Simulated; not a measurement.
**Sn started on a Ba site in cubic perovskite BaZrO3, 40 atoms, charge +1**

All numbers come from an electronic-structure code (PAW, plane waves, no spin–orbit coupling) at the single k point (¼, ¼, ¼) without its symmetry partners. The atoms were relaxed with PBEsol in a fixed cell; other functionals are single points on those atoms unless said otherwise. The valence top and gap of the host come from its small cell on a dense mesh, with the band extrema sought between the mesh points, lined up by the mean potential, PBEsol gap 3.17 eV, HSE06 gap 4.74 eV. The charge correction uses an assumed dielectric constant of 40.

Relaxed structure:

```
Ba Sn Zr O
1.0
     8.36196    0.00000    0.00000
     0.00000    8.36196    0.00000
     0.00000    0.00000    8.36196
Ba Sn Zr O
7 1 8 24
Cartesian
  8.3504 8.2213 8.3535
  8.3589 8.2398 4.1760
  8.3547 4.3270 8.3586
  8.3521 4.2183 4.1805
  4.1717 8.2412 0.0010
  4.1740 8.1649 4.1782
  4.1776 4.2159 8.3573
  4.1832 3.3685 4.1871
  2.0432 2.0876 2.0479
  2.0446 2.0844 6.3144
  2.0992 6.2297 2.1033
  2.1008 6.2309 6.2545
  6.3100 2.0837 2.0487
  6.3105 2.0798 6.3153
  6.2497 6.2311 2.1046
  6.2484 6.2297 6.2533
  2.2193 2.0123 0.0030
  2.2734 2.3720 4.1834
  2.0520 6.4156 0.0012
  1.9975 6.2724 4.1812
  6.1377 2.0332 0.0032
  6.0818 2.3343 4.1843
  6.3030 6.3902 0.0029
  6.3530 6.2978 4.1832
  8.3595 2.0144 2.2227
  8.3595 2.0399 6.1452
  8.3575 6.4119 2.0609
  8.3596 6.3825 6.3041
  4.1778 2.3682 2.2816
  4.1785 2.3261 6.0837
  4.1755 6.2750 1.9994
  4.1778 6.3039 6.3619
  2.1966 0.0496 2.2041
  2.1660 0.0471 6.1722
  1.9301 4.1916 1.9333
  1.9665 4.1923 6.4456
  6.1684 0.0472 2.1780
  6.2012 0.0434 6.2011
  6.4359 4.1922 1.9651
  6.4014 4.1911 6.4163
```

Chemical potentials μ are those of reference phases of the elements at zero temperature by the same functional (the usual solids, diamond for C, grey Sn, and the molecules H2, N2, O2, F2, Cl2, Br2 and S8).

| functional | E(defect) − E(host) − Σ nμ + q·E_VBM (eV) | monopole (eV) | alignment (eV) | formation energy at E_F = VBM (eV) | moment (μB) | wall time, shared host |
| --- | --- | --- | --- | --- | --- | --- |
| PBEsol | 4.16 | 0.06 | -0.17 | 4.05 | 1.0 | 15 s on NVIDIA GB200 (relaxation) |

Task: Estimate the formation energy and moment that HSE06 gives on these atoms.

Result: 3.49 eV at E_F = VBM (3.59 eV before the monopole term 0.06 eV and the alignment -0.16 eV), moment 1.0 μB.

Task: How does the monopole term follow by hand for this cubic cell?

Result: q²·α·e²/(4πε₀)/(2εL) with the Madelung constant α = 2.837 and e²/4πε₀ = 14.40 eV·Å: 1 × 2.837 × 14.40 / (2 × 40 × 8.362) = 0.06 eV.

HSE06 one-electron levels near the gap (the ten most localised at most), from the host's valence top, not corrected for the charge's images:

| level (eV) | spin | filling | atoms sharing it | element of the atom with most weight |
| --- | --- | --- | --- | --- |
| -0.29 | up | 1.00 | 19.7 | spread |
| -0.29 | up | 1.00 | 19.8 | spread |
| -0.27 | up | 1.00 | 20.5 | spread |
| -0.26 | down | 1.00 | 18.5 | spread |
| -0.25 | down | 1.00 | 16.6 | spread |
| -0.24 | down | 1.00 | 20.1 | spread |
| -0.19 | up | 1.00 | 9.4 | O |
| -0.16 | down | 1.00 | 9.8 | O |
| 0.39 | up | 1.00 | 5.3 | Sn |
| 2.17 | down | 0.00 | 3.8 | Sn |

All elements are taken at their own reference at once; growth conditions shift these energies, within the limits that competing phases set.

The ideal cubic host may itself distort, and that gain is in these energies.

One k point and a cell of this size can leave errors of several tenths of an eV in such numbers.
